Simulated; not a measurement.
Computed with DFT PBE, scalar-relativistic, plane waves, PAW. Settings: cutoff 420 eV, Γ-centred meshes spaced at most about 0.3 Å⁻¹, and about 0.25 Å⁻¹ or finer for metals (2π included), Gaussian smearing. No spin polarisation.

These are static total energies at zero pressure.

Two relaxed structures of Si2Bi2Se:

A.

```
CELL_PARAMETERS angstrom
3.81266 0.00000 0.00000
-1.90633 3.30186 0.00000
0.00000 0.00000 9.82218
ATOMIC_POSITIONS crystal
Si 0.33333 0.66667 0.55140
Si 0.66667 0.33333 0.44860
Bi 0.33333 0.66667 0.21494
Bi 0.66667 0.33333 0.78506
Se 0.00000 0.00000 0.00000
```

B.

```
CELL_PARAMETERS angstrom
6.07419 -3.66742 0.00000
6.07419 3.66742 0.00000
0.00000 0.00000 7.00914
ATOMIC_POSITIONS crystal
Si 0.69352 0.99273 0.71778
Si 0.00727 0.30648 0.71778
Si 0.30648 0.00727 0.21777
Si 0.99273 0.69352 0.21777
Bi 0.06205 0.64774 0.82986
Bi 0.35226 0.93795 0.82986
Bi 0.93795 0.35226 0.32986
Bi 0.64774 0.06205 0.32986
Se 0.70417 0.29583 0.84233
Se 0.29583 0.70417 0.34234
```

Question: Which is lower in energy, and by how much?

Answer: B is lower, by 61 meV/atom. A has space group P-3m1 (No. 164), 24.7 Å³/atom and no gap on its mesh; B has space group Cmc2_1 (No. 36), 31.2 Å³/atom and a gap of 0.08 eV. Counting Bi or Si atoms around Se (for each partner element, those within 1.25 times its shortest distance or 1.15 times the sum of covalent radii, where it is the nearest in units of that sum or under 1.3), A has Se 6 and B has Se 2. A holds Si–Si nets (shortest 2.42 Å); in B the shortest Si–Si distance is 3.81 Å. The lower one is the more open, so pressure narrows the difference. Even the lower one lies +0.10 eV/atom against the reference forms of the elements (uncorrected), so neither is stable at this level. In A, around Si lie 3 Si at 2.42 Å and 4 Bi at 3.18–3.30 Å; around Bi lie 3 Se at 3.05 Å, 4 Si at 3.18–3.30 Å and 6 Bi at 3.81 Å; around Se lie 6 Bi at 3.05 Å and 6 Se at 3.81 Å. In B, around Si lie 1 Se at 2.35 Å and 3 Bi at 2.74–2.76 Å; Bi has 3 Si at 2.74–2.76 Å; around Se lie 2 Si at 2.35 Å. Both come from invented guesses.

Spin–orbit coupling, which can matter for Bi, is left out. Kohn–Sham gaps at this level usually fall short of measured ones. The missing spin–orbit coupling can work the other way here. Cells relaxed within their symmetry can be saddle points.
